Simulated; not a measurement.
Theory: DFT PBE, scalar-relativistic, plane waves, PAW. Several structures of Ti₄N₃O were relaxed, and the powder pattern of one of them was computed from 10° to 70° in 2θ (λ = 1.5406 Å; lines under 1 % are left out).

Cu Kα1 powder pattern (kinematic, no thermal factors).
```json
{"2θ (°)": "32.92", "relative intensity": "21"}
{"2θ (°)": "35.84", "relative intensity": "80"}
{"2θ (°)": "49.45", "relative intensity": "100"}
{"2θ (°)": "64.40", "relative intensity": "23"}
{"2θ (°)": "69.04", "relative intensity": "6"}
```

Question: Which structure gives it?
A. Space group Pm-3m (No. 221), cubic, a = 4.255 Å. Around Ti on a site of symmetry m-3m lie 6 N at 2.13 Å; around N lie 6 Ti at 2.13 Å; O is surrounded by 6 Ti at 2.13 Å; 1 more site not described.
B. Space group P-6m2 (No. 187), hexagonal, a = 5.782 Å, c = 2.719 Å. Around Ti on a site of symmetry -6m2 lie 6 N at 2.16 Å, 2 Ti at 2.72 Å and 6 Ti at 2.89 Å; around N lie 6 Ti at 2.13–2.16 Å, 2 N at 2.72 Å, 4 N at 2.88–2.90 Å and 2 O at 2.89 Å; O is surrounded by 6 Ti at 2.20 Å, 2 O at 2.72 Å and 6 N at 2.89 Å; 1 more site not described.
C. Space group P4/mmm (No. 123), tetragonal, a = 3.011 Å, c = 8.520 Å. Ti on a site of symmetry 4/mmm has 2 N at 2.12 Å and 4 O at 2.13 Å; N on a site of symmetry 4mm is surrounded by 6 Ti at 2.12–2.14 Å; around O lie 6 Ti at 2.13–2.21 Å; 3 more sites not described.

Answer: B. Its strongest line, at 2θ = 49.45°, has d = λ/(2 sin θ) = 1.842 Å and is the (2 0 1) reflection of the conventional P-6m2 cell with a = 5.782 Å, c = 2.719 Å. The others have their strongest lines at 42.5° (A); 42.4° (C).

The cells needn't be stable.
